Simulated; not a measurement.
## Is this TiSi4Mo structure a true minimum?

The structure comes from a generated guess, relaxed at this level; another structure or a mixture of phases may lie lower.

Method: DFT PBE, scalar-relativistic, plane waves, PAW. Cutoff 420 eV; k points 12×12×6 on the computed 6-atom cell (Γ-centred); Gaussian smearing, width 0.10 eV; no spin polarisation.

The cell below (6 atoms, space group P4/mmm (No. 123)) is relaxed within its symmetry.

```
Ti Si Mo
1.0
     3.20438    0.00000    0.00000
     0.00000    3.20438    0.00000
     0.00000    0.00000    8.12099
Ti Si Mo
1 4 1
Direct
  0.00000 0.00000 0.00000
  0.00000 0.00000 0.33632
  0.50000 0.50000 0.82669
  0.00000 0.00000 0.66368
  0.50000 0.50000 0.17331
  0.50000 0.50000 0.50000
```

For the test a repeat of it with 12 atoms (edges 3.20, 3.20, 16.24 Å) was strained at random (σ = 1.5 % a component), the atoms were moved at random (σ = 0.05 Å), and all was relaxed again on a coarse 6×6×2 mesh (in the run’s order of axes) with 0.20 eV smearing, with no symmetry imposed.

**Question.** Does it come back?

**Answer.** It returns, within 1 meV/atom of the unmoved cell on that mesh and with the same symmetry when read at 0.1 Å. No instability shows in this cell; modes of other wave vectors, which need another repeat, aren't tested.

Wall-clock times, where recorded: PBE single point (12 atoms), 9.7 s; PBE cell relaxation (2 runs, 6 to 12 atoms), 78 s to 2.5 min each. They ran on one thread of Intel Xeon Platinum 8375C (Ice Lake). This isn't a like-for-like benchmark. The hosts were shared, and the program was a development build.
